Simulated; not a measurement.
**How the functional changes NaGdS2 (NaFeO2-type start)**

The compound was started in one structure type and brought to zero pressure at each level (plane-wave PAW code unnamed, Gaussian smearing of 0.05 eV, scalar-relativistic unless SOC, spin–orbit coupling, is named). PBE+U (6 eV): U_eff = 6 eV on Gd 4f.

Whether the compound forms in this structure isn't claimed.

The cell at PBE (neighbours within 15 % of each site's shortest distance, so a longer bond may be listed from one end only): The structure is trigonal, space group R-3m (No. 166). Conventional cell: a = 4.035 Å, b = 4.035 Å, c = 20.023 Å, α = 90.00°, β = 90.00°, γ = 120.00°. Na (site symmetry -3m) has 6 S at 2.95 Å as nearest neighbours. Gd (site symmetry -3m) is surrounded by 6 S at 2.78 Å. Around S (site symmetry 3m) lie 3 Gd at 2.78 Å and 3 Na at 2.95 Å.

```tsv
level	cutoff (eV)	k-mesh	final group	a (Å)	c (Å)	V (Å³/atom)	gap (eV)	B0 (GPa)	E_f (eV/atom)	largest moment (μB)	moments
PBE	420	10×10×10	R-3m	4.035	20.023	23.53	1.75	42	-1.85	6.90	parallel
PBE+U (6 eV)†	420	8×8×8	R-3m	4.037	20.071	23.61	1.99	42	–	6.98	parallel
```

Volumes against PBE: PBE+U (6 eV) +0.3 %. With the Hubbard U the volume changes by +0.3 %, the largest moment goes from 6.90 to 6.98 μB and the gap goes from 1.75 eV to 1.99 eV.

† A lower electronic state or magnetic order may exist, which would shift these entries. The magnetic order is the one that the runs kept or chose among a few; it needn't be the lowest. Without a U the 4f levels of Gd lie too near the Fermi level. Spin–orbit coupling is left out, which matters for the heaviest elements here. The gaps are differences of one-electron levels. E_f is the formation energy from the elements run alike, at 0 K, without zero-point energy or dispersion between the molecules, chains or layers of the solid elements; it is good to about 0.01 eV/atom as a calculation, less where an element has an open f shell.

All runs used the PAW datasets of the set soft_2.

Cost: 16 of the runs behind this (inputs of 4 atoms) needed 71 s to 2.4 min of wall time each (median 2 min), on 2 threads of Arm Neoverse N1 (where recorded). Of these: PBE+U fixed-volume relaxation (7 runs), 92 s to 1.9 min each; PBE fixed-volume relaxation (7 runs), 2 to 2.4 min each. Launch command of the longest: `dft run input.yaml --threads 2 --pin off --max-ram 2662MiB --backend cpu --events-out ev --progress --plain --runs-dir out`. Each time covers all that its run computed. Some hosts were shared with other jobs. The program was a development build.
